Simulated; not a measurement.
Computed with DFT PBE, scalar-relativistic, plane waves, PAW. All cells share a 420 eV cutoff and Γ-centred k meshes spaced about 0.3 Å⁻¹ or finer (0.25 for metals, 2π included). No spin polarisation in the final relaxations.

Temperature and zero-point effects are left out. All come from trial cells, and lower structures may exist.

**Question.** Order these relaxed structures of K₃Lu₃Hg₂ by energy, lowest first, with the energy over the lowest of them.
A.

```cif
data_structure
_symmetry_space_group_name_H-M 'R-3m:H'
_symmetry_Int_Tables_number 166
_cell_length_a 6.8381
_cell_length_b 6.8381
_cell_length_c 19.1963
_cell_angle_alpha 90.000
_cell_angle_beta 90.000
_cell_angle_gamma 120.000
_cell_volume 777.35
loop_
_atom_site_label
_atom_site_type_symbol
_atom_site_symmetry_multiplicity
_atom_site_Wyckoff_symbol
_atom_site_fract_x
_atom_site_fract_y
_atom_site_fract_z
_atom_site_occupancy
K1 K 9 e 0.50000 0.00000 0.00000 1
Lu1 Lu 9 d 0.16667 0.33333 0.83333 1
Hg1 Hg 3 b 0.66667 0.33333 0.83333 1
Hg2 Hg 3 a 0.00000 0.00000 0.00000 1
```

B.

```cif
data_structure
_symmetry_space_group_name_H-M 'R-3m:H'
_symmetry_Int_Tables_number 166
_cell_length_a 6.6921
_cell_length_b 6.6921
_cell_length_c 25.0998
_cell_angle_alpha 90.000
_cell_angle_beta 90.000
_cell_angle_gamma 120.000
_cell_volume 973.48
loop_
_atom_site_label
_atom_site_type_symbol
_atom_site_symmetry_multiplicity
_atom_site_Wyckoff_symbol
_atom_site_fract_x
_atom_site_fract_y
_atom_site_fract_z
_atom_site_occupancy
K1 K 6 c 0.33333 0.66667 0.76260 1
K2 K 3 b 0.66667 0.33333 0.83333 1
Lu1 Lu 9 e 0.50000 0.50000 0.00000 1
Hg1 Hg 6 c 0.00000 0.00000 0.76120 1
```

C.

```cif
data_structure
_symmetry_space_group_name_H-M 'R-3m:H'
_symmetry_Int_Tables_number 166
_cell_length_a 7.1469
_cell_length_b 7.1469
_cell_length_c 21.5154
_cell_angle_alpha 90.000
_cell_angle_beta 90.000
_cell_angle_gamma 120.000
_cell_volume 951.74
loop_
_atom_site_label
_atom_site_type_symbol
_atom_site_symmetry_multiplicity
_atom_site_Wyckoff_symbol
_atom_site_fract_x
_atom_site_fract_y
_atom_site_fract_z
_atom_site_occupancy
K1 K 9 d 0.16667 0.33333 0.83333 1
Lu1 Lu 9 e 0.50000 0.00000 0.00000 1
Hg1 Hg 6 c 0.66667 0.33333 0.76777 1
```

**Answer.** B (0 meV/atom), A (52 meV/atom), C (100 meV/atom). Forms: B R-3m; A R-3m; C R-3m. Counting all near atoms (those within 1.25 times the shortest distance at each site; a plus sign parts nearer from farther groups; a slash parts the counts of unlike sites): B has K 13/18, Lu 6, Hg 3+1; A has K 12, Lu 12, Hg 12; C has K 12, Lu 2+4, Hg 4. Even the lowest lies +0.16 eV/atom against the elements.

These runs have no spin–orbit coupling, which can matter for Hg. Cells relaxed within their symmetry can be saddle points. Some structure types and database cells were kept out of the candidates from the start, so a known form may be missing.

Run times: 6 of the runs behind this (PBE cell relaxation; inputs of 8 atoms) needed 54 s to 5.8 min of wall time each (median 2.9 min), on one thread of Arm Neoverse V1. Launch command: `dft run input.yaml --threads 1 --pin off --max-ram 2560MiB --backend cpu --events-out ev --progress --plain --runs-dir out`. The hosts were shared, so the times are rough. The program was a development build.
